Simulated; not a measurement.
# Stability checks on a candidate for MgS

The cell was reached from a generator's guess, though it ends in a space group that the Crystallography Open Database lists for this formula.

Computed with an electronic-structure code, DFT PBE, scalar-relativistic, plane waves, PAW. The final run on the 2-atom cell used 420 eV, a Γ-centred 8×8×8 mesh, 0.02 eV smearing and no spin polarisation.

```yaml
crystal:
  lattice:
    - [0.00000, 2.61501, 2.61501]
    - [2.61501, 0.00000, 2.61501]
    - [2.61501, 2.61501, 0.00000]
  atoms:
    - { symbol: Mg, position: [0.00000, 0.00000, 0.00000] }
    - { symbol: S, position: [0.50000, 0.50000, 0.50000] }
```

Formation energies are uncorrected and refer to the elements' standard structures at the same level.

Q: These tests were run: energy against the elements; random kick, then relaxation without symmetry; phonons on a 4×4×4 q mesh; elastic tensor. What do they show?

A:

```tsv
test	result
energy against the elements	−1.444 eV/atom
random kick, then relaxation without symmetry	returns
phonons on a 4×4×4 q mesh	no imaginary mode on the mesh
elastic tensor	least eigenvalue 54 GPa
```

It fails none of these tests. Whether a mixture of other phases lies lower isn't tested here.

The reference form of S is held partly by dispersion forces, which this level lacks. The kick test ran on a coarse mesh. The run for the phonons used an 8×8×8 k mesh. The run for the elastic tensor used an 8×8×8 k mesh.

Wall time of the runs, where recorded: PBE cell relaxation (3 runs, 2 to 4 atoms), 1.6 to 51 s each; PBE single point (4 atoms), 3.6 s; PBE elastic-constant run (2 atoms), 8.2 s; PBE phonon run, 2.6 min. They ran on one thread of Arm Neoverse V2. The times give a sense of scale, and aren't a controlled comparison. The hosts were shared, so the times are rough. The program was a development build.
